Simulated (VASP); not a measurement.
# MoS2: Mo into a neighbouring Mo vacancy

Wanted: the minimum-energy path in MoS2 for this move: Mo into a neighbouring Mo vacancy. The start is a cell from a database of measured crystal structures.

Method: PBE, no spin polarisation; plane waves and PAW (Mo, S), in VASP 6.6.1.

The database entry behind the starting cell differs from later determinations by our own check (about 0.3 % long), so it need not match the best structure at ambient conditions.

## (1) The host crystal

The structure is hexagonal, space group P6_3/mmc (No. 194). The conventional cell has a = 3.169 Å, b = 3.169 Å, c = 12.324 Å, α = 90.00°, β = 90.00°, γ = 120.00°. Nearest to Mo lie 6 S at 2.41 Å. Nearest to S lie 3 Mo at 2.41 Å. Farther neighbours and most contacts between anions are not listed.

## (2) Relax the host

First cell and atoms are relaxed at a raised cutoff, so that later runs start from this functional's own cell.

INCAR reads:

```
SYSTEM = MoS2
PREC = Accurate
ENCUT = 350
EDIFF = 1E-06
NELM = 120
ISMEAR = 0
SIGMA = 0.1
LREAL = .FALSE.
ALGO = Normal
GGA = PE
NBANDS = 24
LASPH = .TRUE.
LORBIT = 11
LWAVE = .FALSE.
LCHARG = .FALSE.
KPAR = 3
IBRION = 2
NSW = 40
ISIF = 3
EDIFFG = -0.02
POTIM = 0.4
```

POSCAR reads:

```
MoS2
1.0
    3.1690000000      0.0000000000      0.0000000000
   -1.5845000000      2.7444345046      0.0000000000
    0.0000000000      0.0000000000     12.3240000000
Mo S
2 4
Direct
    0.6666666667      0.3333333333      0.7500000000
    0.3333333333      0.6666666667      0.2500000000
    0.6666666667      0.3333333333      0.3770000000
    0.3333333333      0.6666666667      0.8770000000
    0.6666666667      0.3333333333      0.1230000000
    0.3333333333      0.6666666667      0.6230000000
```

KPOINTS reads:

```
Automatic mesh
0
Gamma
7 7 2
0 0 0
```

Potentials, in the order of the species: Mo and S (PBE family, release 64).

On the command line:

```bash
> mpirun -np 3 vasp_std
```

What it wrote:

```text
[banner, memory and clock lines left out]
running    3 mpi-ranks, on    1 nodes
 distrk:  each k-point on    1 cores,    3 groups
 distr:  one band on    1 cores,    1 groups

 POSCAR found type information on POSCAR MoS
 POSCAR found :  2 types and       6 ions
 LDA part: xc-table for (Slater+PW92), standard interpolation
 POSCAR, INCAR and KPOINTS ok, starting setup
 FFT: planning ... GRIDC
 FFT: planning ... GRID_SOFT
 FFT: planning ... GRID
 WAVECAR not read
 entering main loop
       N       E                     dE             d eps       ncg     rms          rms(c)
DAV:   1     0.146453882619E+03    0.14645E+03   -0.13000E+04   768   0.966E+02
DAV:   2    -0.356218437924E+02   -0.18208E+03   -0.17470E+03  1064   0.225E+02
DAV:   3    -0.463796670743E+02   -0.10758E+02   -0.10688E+02  1016   0.562E+01
DAV:   4    -0.465927701440E+02   -0.21310E+00   -0.21269E+00  1024   0.836E+00
DAV:   5    -0.465979347773E+02   -0.51646E-02   -0.51630E-02  1032   0.119E+00    0.359E+01
DAV:   6    -0.443198401307E+02    0.22781E+01   -0.17401E+01   976   0.208E+01    0.138E+01
DAV:   7    -0.439175949192E+02    0.40225E+00   -0.88764E+00   992   0.174E+01    0.996E+00
DAV:   8    -0.435100803272E+02    0.40751E+00   -0.12391E+00  1032   0.646E+00    0.244E+00
DAV:   9    -0.435128543294E+02   -0.27740E-02   -0.14364E-01  1080   0.207E+00    0.698E-01
DAV:  10    -0.435086845526E+02    0.41698E-02   -0.29582E-02  1080   0.978E-01    0.289E-01
DAV:  11    -0.435087248127E+02   -0.40260E-04   -0.32565E-03  1096   0.359E-01    0.837E-02
DAV:  12    -0.435087078862E+02    0.16926E-04   -0.40061E-04  1048   0.126E-01    0.409E-02
DAV:  13    -0.435087209788E+02   -0.13093E-04   -0.48657E-05  1040   0.459E-02    0.219E-02
DAV:  14    -0.435087266380E+02   -0.56592E-05   -0.11875E-05   920   0.205E-02    0.467E-03
DAV:  15    -0.435087267341E+02   -0.96107E-07   -0.11899E-06   728   0.614E-03
   1 F= -.43508727E+02 E0= -.43508727E+02  d E =-.435087E+02
 curvature:   0.00 expect dE= 0.000E+00 dE for cont linesearch  0.000E+00
 trial: gam= 0.00000 g(F)=  0.401E-03 g(S)=  0.283E-01 ort = 0.000E+00 (trialstep = 0.100E+01)
 search vector abs. value=  0.287E-01
 bond charge predicted
       N       E                     dE             d eps       ncg     rms          rms(c)
DAV:   1    -0.435584527720E+02   -0.49726E-01   -0.14646E+00   784   0.658E+00    0.239E+00
DAV:   2    -0.435235419009E+02    0.34911E-01   -0.53684E-02   768   0.125E+00    0.117E+00
DAV:   3    -0.435124361933E+02    0.11106E-01   -0.36483E-02   776   0.838E-01    0.304E-01
DAV:   4    -0.435124247557E+02    0.11438E-04   -0.52531E-04   976   0.139E-01    0.256E-01
DAV:   5    -0.435124144764E+02    0.10279E-04   -0.31448E-04  1000   0.101E-01    0.971E-02
DAV:   6    -0.435123492481E+02    0.65228E-04   -0.34058E-04  1048   0.108E-01    0.551E-02
DAV:   7    -0.435123477590E+02    0.14891E-05   -0.12666E-05  1032   0.241E-02    0.312E-02
DAV:   8    -0.435123465705E+02    0.11885E-05   -0.11423E-05   968   0.165E-02    0.177E-02
DAV:   9    -0.435123454980E+02    0.10725E-05   -0.12986E-06   520   0.764E-03    0.129E-02
DAV:  10    -0.435123457306E+02   -0.23266E-06   -0.45070E-07   488   0.492E-03
   2 F= -.43512346E+02 E0= -.43512346E+02  d E =-.361900E-02
[... from here on, the cycles between the ionic steps are left out ...]
   3 F= -.43516822E+02 E0= -.43516822E+02  d E =-.809522E-02
   4 F= -.43525450E+02 E0= -.43525450E+02  d E =-.862757E-02
   5 F= -.43538078E+02 E0= -.43538078E+02  d E =-.212565E-01
   6 F= -.43544874E+02 E0= -.43544874E+02  d E =-.679601E-02
   7 F= -.43559865E+02 E0= -.43559865E+02  d E =-.217866E-01
   8 F= -.43569683E+02 E0= -.43569683E+02  d E =-.316046E-01
   9 F= -.43573229E+02 E0= -.43573229E+02  d E =-.354610E-02
  10 F= -.43573446E+02 E0= -.43573446E+02  d E =-.376315E-02
  11 F= -.43573542E+02 E0= -.43573542E+02  d E =-.957857E-04
 trial-energy change:   -0.000096  1 .order   -0.000230   -0.006158    0.005697
 step:   0.6154(harm=  0.6362)  dis= 0.00748  next Energy=   -43.574976 (dE=-0.153E-02)
 bond charge predicted
       N       E                     dE             d eps       ncg     rms          rms(c)
DAV:   1    -0.435832536278E+02   -0.97116E-02   -0.59575E-01   792   0.370E+00    0.793E-01
DAV:   2    -0.435772234755E+02    0.60302E-02   -0.27973E-02   792   0.977E-01    0.435E-01
DAV:   3    -0.435756330006E+02    0.15905E-02   -0.19504E-03   920   0.217E-01    0.232E-01
DAV:   4    -0.435749458572E+02    0.68714E-03   -0.23788E-03   800   0.224E-01    0.865E-02
DAV:   5    -0.435749652929E+02   -0.19436E-04   -0.15545E-04   904   0.807E-02    0.502E-02
DAV:   6    -0.435749675672E+02   -0.22743E-05   -0.85877E-05   976   0.531E-02    0.131E-02
DAV:   7    -0.435749644597E+02    0.31075E-05   -0.57951E-06   976   0.155E-02    0.674E-03
DAV:   8    -0.435749647484E+02   -0.28872E-06   -0.10857E-06   456   0.555E-03
  12 F= -.43574965E+02 E0= -.43574965E+02  d E =-.151860E-02
 curvature:  -1.90 expect dE=-0.619E-04 dE for cont linesearch -0.192E-07
 trial: gam= 0.04133 g(F)=  0.136E-04 g(S)=  0.191E-04 ort = 0.174E-04 (trialstep = 0.110E+01)
 search vector abs. value=  0.854E-04
 reached required accuracy - stopping structural energy minimisation
```

Run time: 60 s. Hardware: 3 MPI ranks of Intel Xeon 6975P-C (Granite Rapids), shared host; peak memory 0.55 GiB.

The logs omit lines about the potential files and the build; timing stands in the text.

From OUTCAR (step 2):

```text
ion  position               nearest neighbor table
   1  0.667  0.333  0.750-   4 2.41   6 2.41   4 2.41   6 2.41   4 2.41   6 2.41
   2  0.333  0.667  0.250-   3 2.41   5 2.41   3 2.41   5 2.41   3 2.41   5 2.41
   3  0.667  0.333  0.377-   2 2.41   2 2.41   2 2.41
   4  0.333  0.667  0.877-   1 2.41   1 2.41   1 2.41
   5  0.667  0.333  0.123-   2 2.41   2 2.41   2 2.41
   6  0.333  0.667  0.623-   1 2.41   1 2.41   1 2.41

  LATTYP: Found a hexagonal cell.
 ALAT       =     3.1690000000
 C/A-ratio  =     3.8889239508

 Subroutine GETGRP returns: Found 24 space group operations
 (whereof 12 operations were pure point group operations)

The static configuration has the point symmetry D_3d.
 The point group associated with its full space group is D_6h.

 Found     16 irreducible k-points:

   k-points           NKPTS =     16   k-points in BZ     NKDIM =     16   number of bands    NBANDS=     24

   dimension x,y,z NGX =    20 NGY =   20 NGZ =   80
   dimension x,y,z NGXF=    40 NGYF=   40 NGZF=  160

   ENCUT  =  350.0 eV  25.72 Ry    5.07 a.u.   4.83  4.83 18.80*2*pi/ulx,y,z

   NELECT =      36.0000    total number of electrons

 k-points in reciprocal lattice and weights: Automatic mesh
   0.00000000  0.00000000  0.00000000       0.010
   0.14285714  0.00000000  0.00000000       0.061
   0.28571429  0.00000000  0.00000000       0.061
   0.42857143 -0.00000000  0.00000000       0.061
   0.14285714  0.14285714  0.00000000       0.061
   0.28571429  0.14285714  0.00000000       0.122
   0.42857143  0.14285714  0.00000000       0.061
   0.28571429  0.28571429  0.00000000       0.061
   0.00000000  0.00000000  0.50000000       0.010
[...]
0.42857143  0.14285714  0.50000000       0.061
   0.28571429  0.28571429  0.50000000       0.061

 average (electrostatic) potential at core
       1 -39.3024       2 -39.3024       3 -87.1595       4 -87.1595       5 -87.1595
       6 -87.1595

 E-fermi :   4.9671

 k-point     1 :       0.0000    0.0000    0.0000
  band No.  band energies     occupation
    ...
     14       2.6542      2.00000
     15       2.6542      2.00000
     16       3.0593      2.00000
     17       3.7829      2.00000
     18       4.5047      2.00000
     19       6.9107      0.00000
     20       6.9107      0.00000
     21       6.9205      0.00000
     22       6.9205      0.00000
     23       7.1150      0.00000
    ...

 k-point     2 :       0.1429    0.0000    0.0000
  band No.  band energies     occupation
    ...
     14       2.2297      2.00000
     15       2.8481      2.00000
     16       3.4293      2.00000
     17       3.7199      2.00000
     18       4.1148      2.00000
     19       6.4171      0.00000
     20       6.6451      0.00000
     21       6.7506      0.00000
     22       6.7939      0.00000
     23       6.8065      0.00000
    ...

 k-point     3 :       0.2857    0.0000    0.0000
  band No.  band energies     occupation
    ...
     14       2.5418      2.00000
     15       2.5659      2.00000
     16       2.8719      2.00000
     17       3.1972      2.00000
     18       3.2832      2.00000
     19       6.0998      0.00000
     20       6.3664      0.00000
     21       6.4281      0.00000
     22       6.6378      0.00000
     23       7.0575      0.00000
    ...

  Total       -0.0000003     -0.0000003     -0.0544996      0.0000000      0.0000000     -0.0000000
  in kB       -0.0000035     -0.0000035     -0.7407262      0.0000000      0.0000000     -0.0000000
  external PRESSURE =      -0.2469111 kB  Pullay stress =       0.0000000 kB

  energy-cutoff  :      350.00
  volume of cell :      117.88
      direct lattice vectors                 reciprocal lattice vectors
     3.181443045  0.000000000  0.000000000     0.314322773  0.181474338  0.000000000
    -1.590721522  2.755210497  0.000000000    -0.000000000  0.362948675  0.000000000
    -0.000000000 -0.000000000 13.448299729    -0.000000000 -0.000000000  0.074358842

 POSITION                                       TOTAL-FORCE (eV/Angst)
 -----------------------------------------------------------------------------------
      1.59072      0.91840     10.08622        -0.000000      0.000000      0.000000
     -0.00000      1.83681      3.36207         0.000000     -0.000000      0.000000
      1.59072      0.91840      4.92603         0.000000      0.000000     -0.009378
     -0.00000      1.83681     11.65018        -0.000000     -0.000000     -0.009378
      1.59072      0.91840      1.79812         0.000000      0.000000      0.009378
     -0.00000      1.83681      8.52227        -0.000000      0.000000      0.009378
 -----------------------------------------------------------------------------------
    total drift:                               -0.000000      0.000000     -0.000000

  FREE ENERGIE OF THE ION-ELECTRON SYSTEM (eV)
  ---------------------------------------------------
  free  energy   TOTEN  =       -43.5749647484 eV

  energy  without entropy=      -43.5749647484  energy(sigma->0) =      -43.57496475

 reached required accuracy - stopping structural energy minimisation

 total charge
# of ion       s       p       d       tot
------------------------------------------
    1        0.416   0.599   4.414   5.429
    2        0.416   0.599   4.414   5.429
    3        1.364   2.332   0.000   3.696
    4        1.364   2.332   0.000   3.696
    5        1.364   2.332   0.000   3.696
    6        1.364   2.332   0.000   3.696
--------------------------------------------------
tot          6.290  10.524   8.827  25.642

[... 3 further parts left out ...]
```

CONTCAR:

```
MoS2
   1.00000000000000
     3.1814430447098423    0.0000000000000000    0.0000000000000000
    -1.5907215223549211    2.7552104974192235    0.0000000000000000
    -0.0000000000000000   -0.0000000000000000   13.4482997292779398
  Mo              S
     2     4
Direct
     0.6666666667000030    0.3333333332999970    0.7500000000000000
     0.3333333332999970    0.6666666667000030    0.2500000000000000
     0.6666666667000030    0.3333333332999970    0.3662936307205203
     0.3333333332999970    0.6666666667000030    0.8662936307205202
     0.6666666667000030    0.3333333332999970    0.1337063692794797
     0.3333333332999970    0.6666666667000030    0.6337063692794798
```

This run has no spin polarisation, so a moment on Mo, if there is one, isn't seen. The gap is read on the k-mesh alone, so it is an upper bound where the band edges lie off the mesh. After so large a change of volume the plane waves of the start cell no longer fit, so the final stress carries a basis-set error. The data set Mo keeps the semicore shell frozen, which is cheaper and a little less accurate. The run keeps the 24 symmetry operations of its start, so it cannot find a distortion of lower symmetry.

Step by step:

```csv
step,energy less that of the first step (eV),largest force (eV/Å),pressure (GPa),volume (Å³)
1,0.0000,0.0510,1.79,107.18
2,-0.0036,0.4100,-1.51,109.68
3,-0.0081,0.2587,-0.14,108.60
4,-0.0167,0.1887,-0.13,109.26
5,-0.0294,0.0255,-0.06,111.24
6,-0.0361,0.0079,-0.08,111.65
7,-0.0511,0.0411,-0.10,112.88
8,-0.0610,0.1274,0.04,115.27
9,-0.0645,0.0013,0.51,116.38
10,-0.0647,0.0400,0.66,116.75
11,-0.0648,0.0601,-0.68,119.01
12,-0.0662,0.0094,-0.02,117.88
```

```csv
"conventional cell, symmetrised",before,after,change
a (Å),3.169,3.181,+0.4 %
b (Å),3.169,3.181,+0.4 %
c (Å),12.324,13.448,+9.1 %
volume (Å³/atom),17.86,19.65,+10.0 %
```

The atoms that moved most (Å, as changes of fractional coordinates times the final cell):

```csv
atom,dx,dy,dz,length
S3,0.000,0.000,-0.144,0.144
S5,0.000,0.000,0.144,0.144
S6,0.000,0.000,0.144,0.144
S4,0.000,0.000,-0.144,0.144
```

The relaxed structure:

```
Mo S
1.0
     3.18144    0.00000    0.00000
    -1.59072    2.75521    0.00000
     0.00000    0.00000   13.44830
Mo S
2 4
Direct
  0.66667 0.33333 0.75000
  0.33333 0.66667 0.25000
  0.66667 0.33333 0.36629
  0.33333 0.66667 0.86629
  0.66667 0.33333 0.13371
  0.33333 0.66667 0.63371
```

This step gave:

- electronic cycles: 110
- electrons: 36
- free energy (TOTEN): -43.57 eV
- Fermi energy: 4.967 eV
- labelled metallic, from the levels on this mesh: no
- gap on the k-mesh: 1.391 eV
- least direct gap on the k-mesh: 2.075 eV

The run ended after 12 ionic steps, 0.066 eV below its first step, once forces and stress met EDIFFG = -0.02.

An edge changed by 9 % against the database cell. Without a dispersion term, weakly bound directions of a crystal swell by this much or more.

[end of part 1 of 5]

[Lines on the potential files, build, host, timing and source positions are cut from VASP's logs without a mark.]

[Logs are printed without paths, hosts, clocks, repeated set-up lines and the standing remarks that a program may print on its own settings, such as how far it seeks lower states.]

[Hosts, paths, dates, database ids (printed as entryN), source tags and the programs' standing remarks are cut or masked in the printed files.]

[Runs that stopped without an error message from VASP are left out.]
